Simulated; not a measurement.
A relaxed cell of Ge2RuW4 is given with its symmetry left out. The cell was found from a structure generator's guess, not taken from experiment.

Computed with DFT PBE, scalar-relativistic, plane waves, PAW. Cutoff 420 eV, Γ-centred mesh, Gaussian smearing, no spin polarisation.

```
CELL_PARAMETERS angstrom
4.31261 0.00000 0.00000
0.00000 4.31261 0.00000
0.00000 0.00000 6.25853
ATOMIC_POSITIONS crystal
Ge 0.50000 0.00000 0.71388
Ge 0.00000 0.50000 0.28612
Ru 0.50000 0.50000 0.50000
W 0.50000 0.00000 0.25227
W 0.00000 0.50000 0.74773
W 0.50000 0.50000 0.00000
W 0.00000 0.00000 0.00000
```

The zero of energy is the elements' standard structures at the same level; no fitted shifts are applied.

(1) What space group does it have?

(2) How far does it lie from the elements in energy?

(3) Is it a metal?

(4) From what recipe could a structure generator have reached it?

## Answers

(1) P-4m2 (No. 115). Conventional cell: a = 4.313 Å, c = 6.259 Å. Ge has 2 Ru at 2.54 Å, 9 W at 2.80–3.06 Å and 1 W at 3.37 Å; around Ru lie 4 Ge at 2.54 Å, 4 W at 2.66 Å and 2 W at 3.13 Å; around W on a site of symmetry 2mm lie 2 Ru at 2.66 Å, 4 W at 2.67 Å, 5 Ge at 2.89–3.06 Å and 1 Ge at 3.37 Å; W on a site of symmetry -4m2 is surrounded by 4 W at 2.67 Å, 4 Ge at 2.80 Å, 4 W at 3.05 Å and 2 Ru at 3.13 Å; 1 more site not described.

(2) +0.25 eV/atom. The separate elements lie lower, so it is unstable against them.

(3) Yes, bands cross the Fermi level on the 8×8×6 mesh.

(4) One such recipe: species swapped into a database cell of Ce2CdSb4 (P-4m2, No. 115). Other recipes can lead to the same cell.

The last run used an 8×8×6 mesh (in the run's order of axes) for its 7-atom cell and Gaussian smearing of 0.10 eV. These runs have no spin–orbit coupling, which can matter for W. Symmetry constrained the relaxation, so the result can be a saddle point. Another cell of the same search, in R-3m, lies 132 meV/atom lower, so this cell isn't the stable form at this level.

Wall time of the runs with 7 atoms in the input, where recorded: PBE single point, 37 s; PBE cell relaxation (3 runs), 2 to 4.3 min each. They ran on one thread of Intel Xeon at 2.7 GHz. Launch command: `dft run input.yaml --threads 1 --pin off --max-ram 2560MiB --backend cpu --events-out ev --progress --plain --runs-dir out`. This isn't a like-for-like benchmark. The hosts were shared, so the times are rough. The program was a development build.
